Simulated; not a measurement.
All numbers below come from DFT PBE, scalar-relativistic, plane waves, PAW. Cutoff 420 eV, Γ-centred meshes of about 0.25 Å⁻¹ or finer for metals and 0.3 Å⁻¹ for insulators (2π included), Gaussian smearing. No spin polarisation.

Temperature and zero-point effects are left out.

Compare these two cells of Hf₄H₃, each relaxed at this level.

1.

```
CELL_PARAMETERS angstrom
4.64273 0.00000 0.00000
0.00000 4.64273 0.00000
0.00000 0.00000 4.64273
ATOMIC_POSITIONS crystal
Hf 0.73895 0.73895 0.73895
Hf 0.26105 0.26105 0.73895
Hf 0.26105 0.73895 0.26105
Hf 0.73895 0.26105 0.26105
H 0.00000 0.00000 0.50000
H 0.50000 0.00000 0.00000
H 0.00000 0.50000 0.00000
```

2.

```
CELL_PARAMETERS angstrom
4.59735 0.00000 0.00000
0.00000 4.59735 0.00000
0.00000 0.00000 4.68955
ATOMIC_POSITIONS crystal
Hf 0.25614 0.25614 0.26073
Hf 0.74386 0.74386 0.26073
Hf 0.74386 0.25614 0.73927
Hf 0.25614 0.74386 0.73927
H 0.00000 0.00000 0.00000
H 0.00000 0.00000 0.50000
H 0.50000 0.50000 0.00000
```

Problem. Which would you expect to be lower, and how large is the difference?

Solution. Cell 2 is lower, by 44 meV/atom. Cell 1 has space group P-43m (No. 215), 14.3 Å³/atom and no gap on its mesh; cell 2 has space group P-42m (No. 111), 14.2 Å³/atom and no gap. In cell 1, Hf has 3 H at 2.04 Å and 9 Hf at 3.14–3.29 Å; H has 4 Hf at 2.04 Å. In cell 2, Hf is surrounded by 3 H at 2.00–2.07 Å and 10 Hf at 3.17–3.33 Å; around H on its first site lie 4 Hf at 2.07 Å and 2 H at 2.34 Å; around H on its second site lie 4 Hf at 2.01 Å and 2 H at 2.34 Å; 1 more site not described. Both come from trial cells of a structure search.

These runs have no spin–orbit coupling, which can matter for Hf. With hydrogen, zero-point motion can shift such differences by 10 meV/atom or more. With atoms moved at random, cell 2 came back. Cell 1 had no clear such test and can be a saddle point.

Wall time of the runs, where recorded: PBE cell relaxation (2 runs, 7 atoms), 50 s to 3.7 min each on one thread; PBE phonon run, 13 min on 3 threads. They ran on AMD EPYC 7R43 (Zen 3). Launch command of the longest: `dft run input.yaml --threads 3 --pin off --max-ram 7680MiB --backend cpu --events-out ev --progress --plain --runs-dir out`. This isn't a like-for-like benchmark. The hosts were shared with other jobs. The program was a development build.
